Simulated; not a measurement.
# Relaxing cobalt (omega (AlB2-type))

All numbers below come from an electronic-structure code, DFT, LDA (PW92), plane waves (420 eV) with PAW, scalar-relativistic. (PAW data from PBE, frozen cores regenerated.)

k-point mesh 9×9×13, Fermi-Dirac smearing 0.1 eV, no spin polarisation. Cell and atoms relax.

Starting structure:

```
CELL_PARAMETERS angstrom
3.97014 0.00000 0.00000
-1.98507 3.43825 0.00000
0.00000 0.00000 2.43370
ATOMIC_POSITIONS crystal
Co 0.00000 0.00000 0.00000
Co 0.33333 0.66667 0.50000
Co 0.66667 0.33333 0.50000
```

Problem. The pressure at the start is -26.7 GPa. By how much does the volume change?

Solution. From 11.07 to 9.82 Å³ per atom, -11.3 %. The final cell has a = 3.817 Å, c = 2.336 Å (c/a = 0.612).

Problem. How much energy does the relaxation gain?

Solution. 116.7 meV per atom.

Path of the relaxation (the plane waves are chosen anew near the end, which can shift the energy a little):

| step | E − E(final) (meV/atom) | V (Å³/atom) | P (GPa) | max force (eV/Å) |
| --- | --- | --- | --- | --- |
| 0 | 116.73 | 11.074 | -26.70 | 0.000 |
| 1 | 17.96 | 10.292 | -12.17 | 0.000 |
| 2 | -0.16 | 9.719 | 3.53 | 0.000 |
| 3 | -1.17 | 9.833 | -0.03 | 0.000 |
| 4 | 0.01 | 9.833 | -0.27 | 0.000 |
| 5 | -0.02 | 9.825 | 0.00 | 0.000 |
| 6 | 0.00 | 9.825 | -0.01 | 0.000 |

Spin polarisation is off here; a magnetic state may lie lower.

Time and hardware: the run behind this (3 atoms in its input) took 12 s on 2 threads of Arm Neoverse V2. The host was shared, and the program was a development build.
